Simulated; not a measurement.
BAs as a honeycomb monolayer, relaxed with r2SCAN. The sheet's in-plane cell has a = 3.366 Å, b = 3.366 Å (γ = 120.0°), and its outermost atoms lie 0.00 Å apart along the normal. B has 3 As at 1.94 Å; As has 3 B at 1.94 Å.

The axes x, y and z are those of this cell:
```
B As
1.0
     3.36571    0.00000    0.00000
    -1.68285    2.91479    0.00000
     0.00000    0.00000   24.60000
B As
1 1
Direct
  0.33333 0.66667 0.33333
  0.66667 0.33333 0.33334
```
Two periodic directions, a and b.

Unstrained: The PBE gap is direct at K: 0.747 eV. r2SCAN gives a direct gap of 0.979 eV at K. HSE06 gives a direct gap of 1.155 eV at K. Meshes: PBE 12×12×1, r2SCAN 12×12×1, HSE06 6×6×1. Strains are changes of length per length. After each strain the atoms were relaxed again with r2SCAN within the symmetry that the strain leaves, so tilts or polar shifts that break it weren't tested; points keep the names that they have in the unstrained zone. All values are calculated for a non-magnetic cell, which may be hypothetical.

Q: Apply in-plane biaxial +5.0 %. How far does the gap move, against the unstrained cell?

A: PBE: the gap goes from 0.747 to 0.828 eV (+0.081 eV). r2SCAN: the gap goes from 0.979 to 1.068 eV (+0.089 eV). HSE06: the gap goes from 1.155 to 1.283 eV (+0.128 eV). The r2SCAN energy rises by 112.2 meV an atom.

Q: Apply uniaxial -3.0 % along y, other directions held. How far does the gap move, against the unstrained cell?

A: PBE: the gap goes from 0.747 to 0.713 eV (-0.034 eV); least and direct gap lie within 0.04 eV, so its kind isn't settled. r2SCAN: the gap goes from 0.979 to 0.941 eV (-0.038 eV); least and direct gap lie within 0.04 eV, so its kind isn't settled. HSE06: the gap goes from 1.155 to 1.103 eV (-0.052 eV); least and direct gap lie within 0.04 eV, so its kind isn't settled. The r2SCAN energy rises by 19.5 meV an atom.

Q: Estimate what in-plane biaxial +3.0 % does to the gap.

A: PBE: the gap goes from 0.747 to 0.801 eV (+0.054 eV). r2SCAN: the gap goes from 0.979 to 1.038 eV (+0.059 eV). HSE06: the gap goes from 1.155 to 1.238 eV (+0.083 eV). The r2SCAN energy rises by 42.8 meV an atom.

Q: Estimate what uniaxial +3.0 % along x, other directions held does to the gap.

A: PBE: the gap goes from 0.747 to 0.775 eV (+0.028 eV); least and direct gap lie within 0.04 eV, so its kind isn't settled. r2SCAN: the gap goes from 0.979 to 1.010 eV (+0.031 eV); least and direct gap lie within 0.04 eV, so its kind isn't settled. HSE06: the gap goes from 1.155 to 1.198 eV (+0.043 eV); least and direct gap lie within 0.04 eV, so its kind isn't settled. The r2SCAN energy rises by 17.4 meV an atom.

Spin-orbit coupling is left out.

The meshes of the hybrids are coarse, so their gaps aren't converged to the digits shown.

For some runs the program warns that the potential is rough where the density is thin, which bears on empty states near the vacuum.

Wall time of the runs with 2 atoms in the input: PBE single point (5 runs), 2.5 to 6.6 s each; r2SCAN single point (5 runs), 5.5 to 12 s each; HSE06 single point (5 runs), 44 to 82 s each. They ran on 4 threads of Arm Neoverse V1. Launch command: `dft run input.yaml --threads 4 --pin off --max-ram 5529MiB --backend cpu --events-out ev --progress --plain --runs-dir out`. The times give a sense of scale, and aren't a controlled comparison. The hosts were shared, so the times are rough. The program was a development build.
